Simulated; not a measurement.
# From three elastic constants to directional properties of CdTe

These are results of DFT PBE0, scalar-relativistic, plane waves, PAW, not measurements. Plane waves to 420 eV; Γ-centred k mesh 10×10×10; Fermi-Dirac smearing of 0.15 eV. No spin polarisation.

The cell is fixed (symmetry leaves no force on the atoms) and stands under 0.1 GPa:
Space group Fm-3m (No. 225). a = 6.069 Å, b = 6.069 Å, c = 6.069 Å, α = 90.00°, β = 90.00°, γ = 90.00°
```csv
atom,site,symmetry,x,y,z
Cd,4a,m-3m,0.0000,0.0000,0.0000
Te,4b,m-3m,0.5000,0.0000,0.0000
```

The cell is the ideal cubic rocksalt prototype; this isn't the usual structure of the compound. In a metal, frequencies and elastic constants depend on the k mesh and the smearing, soft modes and shear constants most.

With ions relaxed, on the cubic axes: C11 = 91.5, C12 = 35.5, C44 = 22.6 GPa. The density is 7.132 g/cm³.

Problem. Is the crystal stable against strain, and how anisotropic is it?

Solution. Born's conditions hold: C11 + 2C12 = 162.5, C11 − C12 = 56.1 and C44 = 22.6 GPa are all positive. B = (C11 + 2C12)/3 = 54.2 GPa. The two shear moduli are C44 and C′ = (C11 − C12)/2 = 28.0 GPa, so Zener's ratio is A = C44/C′ = 0.81: the shear C44 is the soft one, as in NaCl, KCl, the halide perovskites and the bcc metals V, Nb, Cr and Mo. The Cauchy pressure C12 − C44 is 12.9 GPa; it would vanish for pair forces between atoms on inversion centres at zero pressure, and a positive value is usual with metallic or many-body binding.

Problem. Give the sound speeds along the three symmetry directions.

Solution. The Christoffel equation gives ρv² for each branch:
```csv
direction,branch,ρv²,GPa,v (m/s)
[100],L,C11,91.5,3583
[100],T (×2),C44,22.6,1781
[110],L,(C11 + C12 + 2C44)/2,86.1,3475
[110],"T, u ∥ [001]",C44,22.6,1781
[110],"T, u ∥ [1-10]",(C11 − C12)/2,28.0,1982
[111],L,(C11 + 2C12 + 4C44)/3,84.3,3439
[111],T (×2),(C11 − C12 + C44)/3,26.2,1918
```

Problem. How does Young's modulus depend on direction?

Solution. Inverting gives S11 = 13.943, S12 = -3.895, S44 = 44.209 TPa⁻¹. Along a unit vector (l, m, n), 1/E = S11 − 2(S11 − S12 − S44/2)(l²m² + m²n² + n²l²), where the last bracket is 0, 1/4 and 1/3 for [100], [110] and [111]: E = 72, 62 and 60 GPa. With A < 1 the cube edge is stiffest. For a film on (001), the biaxial modulus is C11 + C12 − 2C12²/C11 = 100 GPa and the normal strain is −2C12/C11 = -0.78 times the in-plane one.

Cost: 2 runs of about 48 core-minutes in all, on Intel Xeon 6975P-C (Granite Rapids) (shared hosts).

The resistance to strain follows the bond directions of the rocksalt lattice. Stretching along a cube edge changes the length of the nearest Cd–Te contacts directly, so C11 is by far the largest constant, and [100] has both the highest Young's modulus and the fastest longitudinal wave. The C44 shear leaves those contacts unchanged in length to first order and mainly bends the angles between them, whereas C′ stretches some and compresses others. That C44 is nevertheless only moderately below C′ suggests that angular and more distant interactions contribute appreciably.

The pressure of 0.1 GPa is far too small to account for the Cauchy pressure of 12.9 GPa, so central pair forces alone can't describe this crystal. Charge redistribution in polarisable, partly covalent Cd–Te bonds is a probable source, and the positive sign is no proof of metallicity. The positive Born combinations establish resistance to small homogeneous strains, but neither dynamical stability at finite wavevector nor stability against transformation to zincblende, the familiar ambient phase.
